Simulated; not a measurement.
Level of theory: DFT PBE, scalar-relativistic, plane waves, PAW. Settings: cutoff 420 eV, Γ-centred meshes spaced at most about 0.3 Å⁻¹, and about 0.25 Å⁻¹ or finer for metals (2π included), Gaussian smearing. No spin polarisation.

Temperature and zero-point effects are left out.

Task: Order these relaxed structures of ZrH4 by energy, lowest first, with the energy over the lowest of them.
1.

```
Zr H
1.0
     1.93980   -5.56075    0.00000
     1.93980    5.56075    0.00000
     0.00000    0.00000    3.44479
Zr H
2 8
Cartesian
  1.9398 -1.5986 2.5836
  1.9398 1.5986 0.8612
  1.9398 4.5634 2.5836
  1.9398 0.4837 2.5836
  0.9589 -2.1929 0.8612
  2.9207 -2.1929 0.8612
  0.9589 2.1929 2.5836
  2.9207 2.1929 2.5836
  1.9398 -0.4837 0.8612
  1.9398 -4.5634 0.8612
```

2.

```
Zr H
1.0
     1.88552   -3.50736    0.00000
     1.88552    3.50736    0.00000
    -0.67713    0.00000    5.32818
Zr H
2 8
Direct
  0.18958 0.81042 0.25000
  0.81042 0.18958 0.75000
  0.66221 0.28680 0.07937
  0.71320 0.33779 0.42063
  0.16744 0.28713 0.14076
  0.71287 0.83256 0.35924
  0.83256 0.71287 0.85924
  0.28713 0.16744 0.64076
  0.28680 0.66221 0.57937
  0.33779 0.71320 0.92063
```

3.

```
Zr H
1.0
     3.87193    0.00000    0.00000
     0.00000    5.74918    0.00000
    -0.00695    0.00000    3.64637
Zr H
2 8
Cartesian
  2.0284 1.5684 1.6526
  2.0249 4.1808 3.4758
  1.8271 0.5285 3.4645
  0.9538 2.8911 2.5419
  2.7986 2.3134 3.4575
  2.8020 3.4358 1.6343
  0.1127 1.0148 1.6474
  0.1092 4.7344 3.4706
  1.8306 5.2206 1.6413
  0.9572 2.8580 0.7187
```

Result: 1 (0 meV/atom), 3 (37 meV/atom), 2 (104 meV/atom). Forms: cell 1 Cmcm; cell 3 Pc; cell 2 C2/c. Counting H atoms around Zr (those within 1.25 times the shortest such distance or 1.15 times the sum of covalent radii; a plus sign parts nearer from farther groups): cell 1 has Zr 11; cell 3 has Zr 10; cell 2 has Zr 10+2. Origin: cell 1 and cell 2, invented; cell 3, invented, then shaken at random and relaxed again.

With hydrogen, zero-point motion can shift such differences by 10 meV/atom or more. Cells relaxed within their symmetry can be saddle points. Some structure types and database cells were kept out of the candidates from the start, so a known form may be missing.
